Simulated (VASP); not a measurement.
# Os, self-consistent run: which settings are enough?

Os, P6_3/mmc (no. 194), 2 atoms in the cell. LDA; PAW potentials Os (LDA set). VASP 6.6.1.

Wanted: energy within 0.2 meV/atom; Fermi level within 0.005 eV.

What the run is for: comparing ways to start.

POSCAR:
```
Os
1.0
    2.7341000000      0.0000000000      0.0000000000
   -1.3670500000      2.3678000565      0.0000000000
    0.0000000000      0.0000000000      4.3197000000
Os
2
Direct
    0.6666666667      0.3333333333      0.7500000000
    0.3333333333      0.6666666667      0.2500000000
```

## How the run starts

| How the run starts | Energy less reference (meV/atom) | Fermi level (eV) |
|---|---|---|
| from scratch: 12 SCF iterations | 0.00 | 9.4189 |
| density of a coarse mesh (ICHARG 1): 12 + 9 SCF iterations (time of both runs) | 0.00 | 9.4189 |
| orbitals of a lower cutoff (ISTART 1): 11 + 5 SCF iterations (time of both runs) | 0.00 | 9.4188 |
| orbitals of a loose run: 10 + 2 SCF iterations (time of both runs) | 0.00 | 9.4190 |

Chosen: orbitals of a loose run: 10 + 2 SCF iterations (time of both runs); it ran faster than the first row here, though the host's load varied.

## All choices together

| Input | Energy less reference (meV/atom) | Fermi level (eV) |
|---|---|---|
| chosen settings | 0.00 | 9.4190 |
| reference settings throughout | 0.00 | 9.4189 |

The tolerance is met.

## The input

INCAR.step1:
```
SYSTEM = Os
  ALGO = Normal
  EDIFF = 0.001
  ENCUT = 400
  GGA = CA
  GGA_COMPAT = .False.
  ISIF = 2
  ISMEAR = 1
  LASPH = .True.
  LCHARG = .True.
  LREAL = .False.
  LWAVE = .True.
  NELM = 120
  PREC = Normal
  SIGMA = 0.1
```

INCAR.step2:
```
SYSTEM = Os
  ALGO = Normal
  EDIFF = 1E-6
  ENCUT = 400
  GGA = CA
  GGA_COMPAT = .False.
  ISIF = 2
  ISMEAR = 1
  ISTART = 1
  LASPH = .True.
  LCHARG = .False.
  LREAL = .False.
  LWAVE = .False.
  NELM = 120
  PREC = Accurate
  SIGMA = 0.1
```

KPOINTS:
```
k-points
0
Gamma
  14 14 8
```

Commands (each step's output is kept before the next begins):
```
cat potpaw_LDA.64/Os/POTCAR > POTCAR
cp INCAR.step1 INCAR
mpirun -np 1 vasp_std > vasp.out
cp INCAR.step2 INCAR
mpirun -np 1 vasp_std > vasp.out
```

The chosen input took VASP 6.6.1 17 s on 1 core (Intel Xeon Platinum 8124M @ 3.00GHz (Skylake/Cascade Lake)), a shared host.

## An input that fails: restart asked without its files

VASP's message: ERROR: charge density could not be read from file CHGCAR for ICHARG>10.

Changes against the starting input:
```
- NELM = 120
+ NELM = 60
+ ICHARG = 11
```
